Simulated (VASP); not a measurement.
Crystal: NbTe2.

```
Nb Te
1.0
     4.06290    0.00000    0.00000
    -2.03145    3.51857    0.00000
     0.00000    0.00000    6.55430
Nb Te
1 2
Cartesian
  0.0000 0.0000 0.0000
  0.0000 2.3457 1.6517
  2.0314 1.1729 4.9026
```

Measurements of this composition are mostly on another form, of space group No. 12.

Base run:

| Item | Value |
| --- | --- |
| Program | VASP 6.6.1 |
| Functional | PBEsol |
| Potentials or basis | VASP PAW PBE potentials, release 64 (Nb_sv, Te) |
| Cutoff | 520 eV |
| k mesh | 5 × 5 × 3 |
| Occupations | gaussian, width 0.05 eV |
| Spin | collinear spin, random start |
| Starting moments | [0.49, 0.0, 0.0] μB |
| Hubbard terms | Nb d U = 8 eV |

Its results: band gap on the k mesh none (metal or under the smearing width); pressure -3.4 GPa; net moment 0.10 μB per cell; largest force 0.284 eV/Å.

**Question.** The run is repeated on the same cell with these changes: spin from collinear spin, random start to collinear spin, zero start; moments at the start from [0.49, 0.0, 0.0] to [0.0, 0.0, 0.0]. What comes out?

**Answer.** Band gap on the k mesh none (metal or under the smearing width); pressure -3.4 GPa; net moment 0.00 μB per cell; largest force 0.276 eV/Å.

Caveats: the PAW data sets were made with another functional, which shifts forces and pressure a little; this functional lacks dispersion, which binds the layers, so the pressure and a relaxed spacing across them are unreliable; the U is typed as a test and isn't derived for this compound.

Of two timed runs behind this (PBEsol+U single point; inputs of 3 atoms), the shorter needed 80 s of wall time and the longer 98 s, on one MPI rank of Intel Xeon Platinum 8259CL (Skylake/Cascade Lake). Launch command: `mpirun -np 1 vasp_std > vasp.out`. The hosts were shared with other jobs, which can slow a run.
